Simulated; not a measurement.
A trial structure of Si was built thus: 4-, 6-connected net of one element (R32, No. 155). Lengths were set from tabulated atomic sizes, so they are only a guess.

```
Si
1.0
     3.97966    2.29766    1.07182
    -3.97966    2.29766    1.07182
     0.00000   -4.59532    1.07182
Si
4
Direct
  0.50000 0.50000 0.50000
  0.80795 0.19205 0.00000
  0.19205 0.00000 0.80795
  0.00000 0.80795 0.19205
```

Level of theory: DFT PBE, scalar-relativistic, plane waves, PAW. Cutoff 420 eV, Gaussian smearing, Γ-centred meshes. Cell and atoms relax first on a coarse mesh and then on a finer one. In between, the cell is made exact in the group found at 0.06 Å. In metals the finer mesh still leaves noise of several meV/atom or more. The steps can't lower the symmetry of their start. No spin polarisation.

A guess keeps its type if space group and coordination stay and the shape of the cell changes little (axis ratios within about 15 %, angles within 6°); the volume may change.

Question: Will the relaxed cell still be of the starting type?

Answer: It keeps its type. The symmetry stays R32 (No. 155). The volume per atom grows by 35.8 %, from 14.7 to 20.0 Å³. The shortest distance goes from 2.22 Å (Si–Si) to 2.44 Å (Si–Si). The ratio c/a of the conventional cell changes by a factor of 0.92. Counting neighbours within 15 % of an atom's shortest distance, the start has Si 4/6 and the end Si 4/6.

The last run used an 18×18×18 mesh for its 4-atom cell and Gaussian smearing of 0.10 eV. Symmetry constrained the relaxation, so the result can be a saddle point. Another cell of Si relaxed alike, in Pccm, lies 0.33 eV/atom lower, so this cell isn't the stable form at this level.

In counts of neighbours, a slash parts the counts of unlike sites.

Wall time of the runs, where recorded: PBE single point (4 atoms), 3.3 s; PBE cell relaxation (3 runs, 4 to 6 atoms), 26 s to 6 min each. They ran on one thread of Arm Neoverse V1. Launch command: `dft run input.yaml --threads 1 --pin off --max-ram 2560MiB --backend cpu --events-out ev --progress --plain --runs-dir out`. This isn't a like-for-like benchmark. The hosts were shared with other jobs. The program was a development build.
